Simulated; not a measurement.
**LiIrF₆: settings compared**

Launch command:

```bash
dft run input.yaml --threads 1 --pin off --max-ram 2560MiB --backend cpu --events-out ev --progress --plain --runs-dir out
```

The input file (plane waves):

```yaml
crystal:
  lattice:
    - [2.511778, 4.350524, 0.0]
    - [-2.511778, 4.350524, 0.0]
    - [0.0, -2.900349, 4.522639]
  atoms:
    - { symbol: Li, position: [0.5, 0.5, 0.5] }
    - { symbol: Ir, position: [0.0, 0.0, 0.0] }
    - { symbol: F, position: [0.2352, 0.8902, 0.7615] }
    - { symbol: F, position: [0.6361, 0.2352, 0.7615] }
    - { symbol: F, position: [0.8902, 0.6361, 0.7615] }
    - { symbol: F, position: [0.7648, 0.1098, 0.2385] }
    - { symbol: F, position: [0.3639, 0.7648, 0.2385] }
    - { symbol: F, position: [0.1098, 0.3639, 0.2385] }
  symmetry: { tolerance: 0.0003 }
kpoints:
  mp_grid: { grid: [4, 4, 4], shift: [0, 0, 0] }
magnetization:
  spin_polarized: false
scf:
  occupations: { method: fermi_dirac }
hamiltonian:
  pseudopotentials: { kind: paw }
  xc: pbe
basis:
  ecutwfc: 420
output:
  forces: true
  stress: true
  eigenvalues: true
```

Origin of the cell: a known structure type with other elements, at an estimated volume, so it need not be a known compound.

The smearing width isn't typed, so it takes its default of 0.1 eV.

Output of this run (shortened):

```
Warning: crystal.lattice misses the space group found at crystal.symmetry.tolerance 3.0e-4 in a digit that the deck types, which is why this is a warning: making the lattice exact moves one o […]
Pseudopotentials: kind: paw
Pseudopotential: Li, paw, valence charge 3, recommended cutoff 420 eV (normal), Li.paw
Pseudopotential: Ir, paw, valence charge 17, recommended cutoff 420 eV (normal), Ir.paw
Pseudopotential: F, paw, valence charge 7, recommended cutoff 420 eV (normal), F.paw
Functional definition: PBE
  exchange = pbe_x(kappa = kappa, mu = beta*pi^2/3)
  correlation = pbe_c(beta = beta)
Crystal: 8 atoms, lattice volume = 98.843 Å³
Basis set: ecut = 420 eV, 1911 PW (Γ), exchange–correlation on 72×72×72 points (8 copies of the dense FFT grid, shifted against one another)
Bands: 39, of which v1, the nominal top of the filled ones, is band 31 counted from 1 (30 counted from 0)
Symmetry: 6 space group operations
[… 8 lines left out …]
Initial density: superposition of atomic densities (neutral atoms: chi_scale 0, normalization atom), corrected by the library's trained network
Functional: x = pbe(κ = 0.804, μ = 0.219515), c = pbe(β = 0.066725)
SCF iter   1: F=—  HF=-16988.450068 eV  Δρ=1.41e-3  dr2=6.52e-4  defer=13
SCF iter   2: F=—  HF=-16988.454766 eV  Δρ=7.46e-4  dr2=4.70e-4  defer=26
SCF iter   3: F=—  HF=-16988.454677 eV  Δρ=3.84e-4  dr2=2.13e-4  defer=26
SCF iter   4: F=—  HF=-16988.454666 eV  Δρ=3.70e-4  dr2=1.49e-4  defer=26
SCF iter   5: F=—  HF=-16988.454665 eV  Δρ=3.71e-4  dr2=1.23e-4  defer=26
SCF iter   6: F=—  HF=-16988.454648 eV  Δρ=1.82e-4  dr2=4.24e-5  defer=26
SCF iter   7: F=—  HF=-16988.454651 eV  Δρ=2.01e-5  dr2=1.96e-7  defer=26
SCF iter   8: F=-16988.454651 eV  HF=-16988.454651 eV  Δρ=4.69e-6  dr2=1.32e-8
SCF 1 converged in 8 iterations: F = -16988.454651 eV  dr2 = 1.32e-8
SCF converged after 8 iterations
Free energy (F): -16988.454651 eV
Harris-Foulkes:  -16988.454651 eV  (|F-HF|=5.66e-9)
Internal energy: -16988.124389 eV  (E = F + TS)
E sigma→0 (E₀):  -16988.289520 eV
Entropy (-TS):   -0.330262 eV (-41.283 meV/atom)
Fermi energy:    3.864960 eV
--- Per-component energies (eV) ---
  E_band       = -794.180302
  E_kinetic    = 1877.602449
  E_local      = -6566.699511  (includes V_loc(G=0)·N_el)
  E_nonlocal   = 481.724352
  E_hartree    = 2486.428686
  E_xc         = -752.328536
  E_vxc        = -920.654085  (∫ρ·V_xc dr)
  E_paw        = -10446.581789  (= ΣΔE_a)
  E_vpaw       = -639.024023  (= ΣTr[D̂ρ^β])
  E_aug_tail   = 0.012425  (compensation charges beyond the density's cutoff)
  E_ewald      = -4068.282464
  E_smearing   = -0.330262  (= −TS)
  Σ components = -16988.454651   (vs F -16988.454651, Δ=0.00e0)
--- Forces (eV/Å), atoms counted from 1 ---
  atom   1  Li     0.000000     0.000000     0.000000
  atom   2  Ir     0.000000     0.000000     0.000000
  atom   3  F      0.745604     1.015543    -0.884689
  atom   4  F     -1.252288     0.137941    -0.884689
  atom   5  F      0.506684    -1.153483    -0.884689
  atom   6  F     -0.745604    -1.015543     0.884689
  atom   7  F      1.252288    -0.137941     0.884689
  atom   8  F     -0.506684     1.153483     0.884689
  max |Σ_I F_I| component: 2.22e-16 eV/Å
--- Stress (GPa, compression-positive) ---
       10.665640      -0.000000       0.000000
        0.000000      10.665640      -0.000000
       -0.000000      -0.000000      10.562554
  P = ⅓ Tr σ = 10.6313 GPa (106.313 kbar)
```

The same input was run again with these changes:

1. `basis.ecutwfc` 420 → "200 eV"; `crystal.symmetry` { tolerance: 0.0003 } → { detect: false }
2. `basis.ecutwfc` 420 → "600 eV"
3. `scf.occupations.method` fermi_dirac → tetrahedron
4. `basis.xc_grid` default → 4

| run | end | SCF iterations | P (GPa) | max force component (eV/Å) | gap on mesh (eV) | moment (μB) | ΔE(σ→0) (meV/atom) |
| --- | --- | --- | --- | --- | --- | --- | --- |
| base | converged | 8 | 10.63 | 1.252 | none | – | 0 |
| 1 | converged | 13 | 26.03 | 3.855 | none | – | 9398.68 |
| 2 | converged | 8 | 10.62 | 1.249 | none | – | -4.87 |
| 3 | converged | 7 | 10.35 | 1.254 | none | – | 7.34 |
| 4 | converged | 8 | 10.63 | 1.252 | none | – | -0.01 |

Energies are compared only where functional, datasets, charge and starting cell are the same.

Not properties of the system: run 1 (too coarse or loose: `basis.ecutwfc` = "200 eV").

Caveats of the base run: no moments, though an odd count or open d shells may carry them; no spin-orbit coupling, though heavy elements are present; the k mesh is coarse if the cell is a metal.

Run 1: the cutoff lies below the datasets' advice.
Run 3: forces and stress under tetrahedra may miss the slope of the energy.

The base run took 3.4 s on 1 thread of Arm Neoverse V1 (shared host), peak memory 0.36 GiB, from the program's own first density.
